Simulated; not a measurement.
CsCl-type GdCd

The computed numbers are results of PBE+U (U_eff = 6 eV on Gd 4f), scalar-relativistic (collinear spin) in a plane-wave PAW code at 420 eV, 8×8×8 k-mesh, Gaussian smearing of 0.05 eV. The datasets are the program's generated set soft_2.

```
CELL_PARAMETERS angstrom
3.78567 0.00000 0.00000
0.00000 3.78567 0.00000
0.00000 0.00000 3.78567
ATOMIC_POSITIONS crystal
Gd 0.00000 0.00000 0.00000
Cd 0.50000 0.50000 0.50000
```

The structure was built from a prototype; whether the compound forms in it isn't claimed.

Magnetic state: ferromagnetic, site spin moments Gd 7.40; Cd 0.07 μB.

The run above is the reference. The same cell was run again with other input settings; several of them aren't fit for production, so the rows show the settings' effect and aren't properties of the material.

| keys changed | outcome | ΔE (meV/atom) | P (GPa) | gap on the mesh (eV) | cell moment (μB) | largest force component (eV/Å) | SCF iterations | rough core-seconds | new warnings |
| --- | --- | --- | --- | --- | --- | --- | --- | --- | --- |
| none (reference) | converged | 0.0 | 0.0 | metal | 7.92 | 0.000 | – | – | – |
| crystal.symmetry: {"detect": false}; hamiltonian.hubbard: {"sites": [{"species": "Gd", "l": "f", "u_eff": 6.0}]} → {"sites": [{"species": "Gd", "l": "f", "u_eff": 3.0}], "double_counting": "fll"} | converged | – | -0.1 | metal | 7.91 | 0.000 | 11 | 110 | – |
| scf.occupations.method: "gaussian" → "fermi_dirac"; scf.occupations.width: 0.05 → 0.15; scf.algorithm: "direct_min" | converged | -1.0 | 0.1 | metal | 7.71 | 0.000 | 9 | 40 | – |
| hamiltonian.hubbard: {"sites": [{"species": "Gd", "l": "f", "u_eff": 6.0}]} → {"sites": [{"species": "Gd", "l": "f", "u_eff": 4.0}], "double_counting": "fll"}; scf.occupations.width: 0.05 → null; scf.occupations.method: "gaussian" → "tetrahedron" | converged | – | -0.1 | metal | 7.85 | 0.000 | 13 | 11 | band table not solved further; tetrahedron derivatives may miss energy slope |
| basis.ecutwfc: 420 → "25.7 Ry" | converged | 11.1 | 0.0 | metal | 7.92 | 0.000 | 10 | 7 | cutoff below recommended |
| kpoints.mp_grid.grid: [8, 8, 8] → [4, 4, 4]; hamiltonian.hubbard: {"sites": [{"species": "Gd", "l": "f", "u_eff": 6.0}]} → {"sites": [{"species": "Gd", "l": "f", "u_eff": 4.0}], "double_counting": "fll"}; scf.convergence.dr2_threshold: 1e-11 | converged | – | -0.3 | metal | 7.75 | 0.000 | 13 | 5 | – |
| hamiltonian.xc: "pbe" → "lda"; hamiltonian.pseudopotentials: {"kind": "nc"} | refused | – | – | – | – | – | 0 | 0.1 | – |
| scf.eigensolver.kind: "davidson"; basis.precision: "f64" | converged | 0.0 | 0.0 | metal | 7.92 | 0.000 | 10 | 12 | – |
| scf.mixing.algorithm: "msr1"; scf.mixing.beta: 0.5; scf.mixing.ndim: 4 | converged | 0.0 | 0.0 | metal | 7.92 | 0.000 | 11 | 11 | – |

ΔE is the energy with the smearing extrapolated to zero. It is left out where the change alters the Hamiltonian or the spin treatment. The varied runs start from atomic densities (corrected by the program's trained start where that serves), with the default search for lower states unless a row changes it, while the reference went on from a saved state, so a magnet may end in another state whatever the setting.

(1) What happens with these changes: hamiltonian.xc: "pbe" → "rpbe"; basis.ecutwfc: 420 → "250 eV"; hamiltonian.hubbard: {"sites": [{"species": "Gd", "l": "f", "u_eff": 6.0}]} → {"sites": [{"species": "Gd", "l": "f", "u_eff": 1.0}], "double_counting": "amf"}?

Answer:

(1) outcome converged, P (GPa) 4.0, gap on the mesh (eV) metal, cell moment (μB) 6.92, largest force component (eV/Å) 0.000, SCF iterations 26, rough core-seconds 40, new warnings cutoff below recommended.

Around-mean-field double counting counts from each spin's mean occupation, so it hardly shifts a half-filled, fully polarised shell: those rows don't show that a U is idle.

Of the reference: For elements this heavy, spin–orbit coupling would shift levels and gaps; it isn't included here. The run wasn't fully tested for a lower electronic state. Site moments are of spin, integrated over atomic spheres.

Hardware used for the timed runs behind this: 2 threads of Arm Neoverse V2. The hosts were shared with other jobs. The program was a development build.
